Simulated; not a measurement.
Ta2B2C3: competing structures

Theory: DFT PBE, scalar-relativistic, plane waves, PAW. Settings: cutoff 420 eV, Γ-centred meshes spaced at most about 0.3 Å⁻¹, and about 0.25 Å⁻¹ or finer for metals (2π included), Gaussian smearing. No spin polarisation.

The zero of energy is the elements' standard structures at the same level; no fitted shifts are applied.

All energies are static (0 K, no zero-point motion). The comparison covers the computed candidates alone. Spin–orbit coupling, which can matter for Ta, is left out. The reference form of C is held partly by dispersion forces, which this level lacks.

Invented guesses were relaxed alike, and ends that match in structure were merged. ΔE counts from the first row. Coordination counts C atoms around B and Ta (those within 1.25 times the shortest such distance or 1.15 times the sum of covalent radii, 1.27 where that leaves under three; a plus sign parts nearer from farther groups). The ends were matched against large subsets of the Crystallography Open Database and the Materials Project, so a missing match doesn't prove that a structure is unreported.

| # | reached from | type and space group | atoms | Å³/atom | coordination | ΔE (meV/atom) | gap on mesh (eV) | in databases |
| --- | --- | --- | --- | --- | --- | --- | --- | --- |
| 1 | a cell proposed by chemical analogy | P-3m1 (No. 164) | 7 | 11.1 | Ta 3+3, B 3 | 0 | 0.00 | no match |
| 2 | Dy2Al3Si2 type (C2/m) | C2/m (No. 12) | 7 | 10.2 | Ta 2+4, B 2 | 78 | 0.00 | no match |
| 3 | Gd2Cr2C3 type (C2/m) | C2/m (No. 12) | 7 | 9.6 | Ta 6, B 3 | 108 | 0.00 | no match |

The lowest: Space group P-3m1 (No. 164), trigonal, a = 2.878 Å, c = 10.837 Å. Around Ta lie 3 C at 2.18 Å, 3 C at 2.47 Å, 3 B at 2.51 Å and 6 Ta at 2.88 Å; around B lie 3 C at 1.66 Å and 3 Ta at 2.51 Å; C on a site of symmetry 3m has 3 B at 1.66 Å and 3 Ta at 2.47 Å; C on a site of symmetry -3m is surrounded by 6 Ta at 2.18 Å. Its energy over the elements is −0.13 eV/atom. A negative formation energy is needed for stability but isn't enough: competing phases decide. An observed structure of this formula, if there is one, may be missing.

```
CELL_PARAMETERS angstrom
2.87791 0.00000 0.00000
-1.43896 2.49234 0.00000
0.00000 0.00000 10.83705
ATOMIC_POSITIONS crystal
Ta 0.33333 0.66667 0.12986
Ta 0.66667 0.33333 0.87014
B 0.00000 0.00000 0.30359
B 0.00000 0.00000 0.69641
C 0.33333 0.66667 0.70188
C 0.66667 0.33333 0.29812
C 0.00000 0.00000 0.00000
```

The second: Space group C2/m (No. 12), monoclinic, a = 8.132 Å, b = 2.875 Å, c = 6.382 Å, β = 106.4°. Ta is surrounded by 2 C at 2.10 Å, 3 C at 2.35–2.37 Å, 5 B at 2.48–2.63 Å, 1 C at 2.51 Å, 2 Ta at 2.88 Å and 1 Ta at 3.06 Å; around B lie 2 C at 1.57 Å, 1 B at 1.73 Å and 5 Ta at 2.48–2.63 Å; C on a site of symmetry 2/m has 4 Ta at 2.10 Å; around C on a site of symmetry m lie 2 B at 1.57 Å, 3 Ta at 2.35–2.37 Å and 1 Ta at 2.51 Å. Counting C atoms around B and Ta, the first has Ta 3+3, B 3 and the second has Ta 2+4, B 2. The second holds B–B pairs (shortest 1.73 Å); in the first the shortest B–B distance is 2.88 Å. Cells relaxed within their symmetry can be saddle points.

```cif
data_structure
_symmetry_space_group_name_H-M 'C2/m'
_symmetry_Int_Tables_number 12
_cell_length_a 8.1324
_cell_length_b 2.8752
_cell_length_c 6.3816
_cell_angle_alpha 90.000
_cell_angle_beta 106.371
_cell_angle_gamma 90.000
_cell_volume 143.17
loop_
_atom_site_label
_atom_site_type_symbol
_atom_site_symmetry_multiplicity
_atom_site_Wyckoff_symbol
_atom_site_fract_x
_atom_site_fract_y
_atom_site_fract_z
_atom_site_occupancy
Ta1 Ta 4 i 0.58504 0.00000 0.74686 1
B1 B 4 i 0.59937 0.50000 0.09619 1
C1 C 2 c 0.00000 0.00000 0.50000 1
C2 C 4 i 0.82370 0.50000 0.84253 1
```

Some candidate types were left out of the draw beforehand, so a known form may be missing.
